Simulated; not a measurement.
Computed with DFT PBE, scalar-relativistic, plane waves, PAW. Cutoff 420 eV, Γ-centred meshes of about 0.25 Å⁻¹ or finer for metals and 0.3 Å⁻¹ for insulators (2π included), Gaussian smearing. No spin polarisation.

Temperature and zero-point effects are left out.

Two relaxed structures of BiSbS4:

A.

Space group I-4 (No. 82). a = 6.528 Å, b = 6.528 Å, c = 9.809 Å, α = 90.00°, β = 90.00°, γ = 90.00°
| atom | site | symmetry | x | y | z |
| --- | --- | --- | --- | --- | --- |
| Sb | 2a | -4.. | 0.0000 | 0.0000 | 0.0000 |
| Bi | 2d | -4.. | 0.5000 | 0.0000 | 0.2500 |
| S | 8g | 1 | 0.7326 | 0.7014 | 0.3716 |

B.

Space group P2/c (No. 13). a = 6.378 Å, b = 6.970 Å, c = 6.806 Å, α = 90.00°, β = 99.50°, γ = 90.00°
```tsv
atom	site	symmetry	x	y	z
Sb	2e	2	0.0000	0.8510	0.7500
Bi	2f	2	0.5000	0.6858	0.2500
S	4g	1	0.7616	0.5774	0.5958
S	4g	1	0.2359	0.9133	0.4819
```

Question: Which is lower in energy, and by how much?

Answer: They are level within the accuracy (2 meV/atom apart, with B the lower in these runs). A has space group I-4 (No. 82), 34.8 Å³/atom and a gap of 1.46 eV on its mesh; B has space group P2/c (No. 13), 24.9 Å³/atom and a gap of 0.27 eV. Counting S atoms around Bi and Sb (those within 1.25 times the shortest such distance or 1.15 times the sum of covalent radii, 1.27 where that leaves under three), A has Bi 4, Sb 4 and B has Bi 6, Sb 6. In A, Sb has 4 S at 2.37 Å; around Bi lie 4 S at 2.74 Å; S is surrounded by 1 Sb at 2.37 Å and 1 Bi at 2.74 Å. In B, Sb has 6 S at 2.55–2.59 Å; Bi has 6 S at 2.76–2.95 Å; around S on its first site lie 1 Sb at 2.55 Å and 2 Bi at 2.76–2.80 Å; 1 more site not described. Both come from trial cells of a structure search, whose lowest cell (P2/m, 29.1 Å³/atom) lies 78 meV/atom below the lower of the two.

These runs have no spin–orbit coupling, which can matter for Bi and Sb. Kohn–Sham gaps at this level usually fall short of measured ones. The missing spin–orbit coupling can work the other way here. Small gaps are read on the mesh alone, and bands can cross between its points. Cells relaxed within their symmetry can be saddle points. Some types were kept out of the candidates beforehand, so the set may lack a known form.

Run times: 3 of the runs behind this (PBE cell relaxation; inputs of 6 to 12 atoms) needed 2 to 18 min of wall time each, on one thread of AMD EPYC (Zen 3). Launch command: `dft run input.yaml --threads 1 --pin off --max-ram 2560MiB --backend cpu --events-out ev --progress --plain --runs-dir out`. The hosts were shared, so the times are rough. The program was a development build.
